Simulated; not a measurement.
**Relaxing an invented Hf₄N structure**

Theory: DFT PBE, scalar-relativistic, plane waves, PAW. Cutoff 420 eV, Gaussian smearing, Γ-centred meshes. Cell and atoms relax first on a coarse mesh, the cell is then made exact in the group found at 0.06 to 0.08 Å, and last on a converged mesh; the steps can't lower the symmetry of their start. No spin polarisation.

Recipe of this trial structure of Hf₄N: species swapped into a database cell of NbF4 (I4/mmm, No. 139), with N on the Nb sites and Hf on the F sites. Lengths were set from tabulated atomic sizes, so they are only a guess.

```
CELL_PARAMETERS angstrom
-2.29787 2.29787 4.57320
2.29787 -2.29787 4.57320
2.29787 2.29787 -4.57320
ATOMIC_POSITIONS crystal
Hf 0.50000 0.00000 0.50000
Hf 0.00000 0.50000 0.50000
Hf 0.22770 0.22770 0.00000
Hf 0.77230 0.77230 0.00000
N 0.00000 0.00000 0.00000
```

The zero of energy is the elements' standard structures at the same level (N₂ as a molecule); no fitted shifts are applied.

**Question.** Where does the relaxation end?

**Answer.** The symmetry stays I4/mmm (No. 139). The volume per atom shrinks by 3.9 %, from 19.3 to 18.6 Å³. The shortest distance goes from 2.08 Å (Hf–N) to 2.22 Å (Hf–N). Conventional cell: a = 4.494 Å, c = 9.194 Å. Around Hf on a site of symmetry mmm lie 2 N at 2.25 Å and 12 Hf at 3.16–3.27 Å; Hf on a site of symmetry 4mm has 1 N at 2.22 Å and 12 Hf at 3.16–3.27 Å; N is surrounded by 6 Hf at 2.22–2.25 Å.

```cif
data_structure
_symmetry_space_group_name_H-M 'P 1'
_symmetry_Int_Tables_number 1
_cell_length_a 5.5884
_cell_length_b 5.5884
_cell_length_c 5.5884
_cell_angle_alpha 132.579
_cell_angle_beta 132.579
_cell_angle_gamma 69.316
_cell_volume 92.85
loop_
_atom_site_label
_atom_site_type_symbol
_atom_site_fract_x
_atom_site_fract_y
_atom_site_fract_z
_atom_site_occupancy
Hf1 Hf 0.50000 0.00000 0.50000 1
Hf2 Hf 0.00000 0.50000 0.50000 1
Hf3 Hf 0.24129 0.24129 0.00000 1
Hf4 Hf 0.75871 0.75871 0.00000 1
N1 N 0.00000 0.00000 0.00000 1
```

**Question.** How does it come out in energy, and is it a metal?

**Answer.** The energy over the elements is −0.70 eV/atom. The gap on the 10×10×10 mesh of the 5-atom cell is 0 eV (a metal).

The last run used Gaussian smearing of 0.10 eV. Spin–orbit coupling, which can matter for Hf, is left out. The cell is a metal run without spin; a magnetic state may lie lower. A later test with randomly moved atoms came back to the same energy, though modes that don't fit the test's cell weren't probed. Another cell of the same search, in Cmce, lies 37 meV/atom lower, so this cell isn't the stable form at this level.

Timing: 3 of the runs behind this (PBE cell relaxation; inputs of 5 to 10 atoms) took 13 s to 2.1 min of wall time each, on one thread of AMD EPYC 9R45 (Zen 5). Launch command: `dft run input.yaml --threads 1 --pin off --max-ram 2560MiB --backend cpu --events-out ev --progress --plain --runs-dir out`. The hosts were shared, and the program was a development build.
